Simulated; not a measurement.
## SiRu₂: rattling a relaxed structure

The cell was found from a proposed guess, not taken from experiment.

Theory: DFT PBE, scalar-relativistic, plane waves, PAW. Settings: cutoff 420 eV, Γ-centred mesh 6×8×4 on the computed 12-atom cell, Gaussian smearing of 0.10 eV; no spin polarisation.

The cell below (12 atoms, space group Pnma (No. 62)) is relaxed within its symmetry.

```cif
data_structure
_symmetry_space_group_name_H-M 'P 1'
_symmetry_Int_Tables_number 1
_cell_length_a 5.3033
_cell_length_b 4.0299
_cell_length_c 7.4434
_cell_angle_alpha 90.000
_cell_angle_beta 90.000
_cell_angle_gamma 90.000
_cell_volume 159.08
loop_
_atom_site_label
_atom_site_type_symbol
_atom_site_fract_x
_atom_site_fract_y
_atom_site_fract_z
_atom_site_occupancy
Si1 Si 0.70067 0.25000 0.59834 1
Si2 Si 0.79933 0.75000 0.09834 1
Si3 Si 0.20067 0.25000 0.90166 1
Si4 Si 0.29933 0.75000 0.40166 1
Ru1 Ru 0.66660 0.25000 0.93493 1
Ru2 Ru 0.83340 0.75000 0.43493 1
Ru3 Ru 0.48593 0.75000 0.71198 1
Ru4 Ru 0.01407 0.25000 0.21198 1
Ru5 Ru 0.16660 0.25000 0.56507 1
Ru6 Ru 0.33340 0.75000 0.06507 1
Ru7 Ru 0.98593 0.75000 0.78802 1
Ru8 Ru 0.51407 0.25000 0.28802 1
```

For the test it was strained at random (σ = 1.5 % a component), the atoms were moved at random (σ = 0.15 Å), and all was relaxed again on a coarse 6×4×4 mesh (in the run’s order of axes) with 0.20 eV smearing, with no symmetry imposed.

Task: Does it come back?

Result: It returns, within 1 meV/atom of the unmoved cell on that mesh and with the same symmetry when read at 0.1 Å. No instability shows in this cell; modes of other wave vectors, which need another repeat, aren't tested.

Wall-clock times with 12 atoms in the input, where recorded: PBE single point, 25 s; PBE cell relaxation (2 runs), 4.1 to 9.2 min each. They ran on one thread of Intel Xeon Platinum 8375C (Ice Lake). Launch command: `dft run input.yaml --threads 1 --pin off --max-ram 2560MiB --backend cpu --events-out ev --progress --plain --runs-dir out`. Each time covers all that its run computed. The hosts were shared with other jobs. The program was a development build.
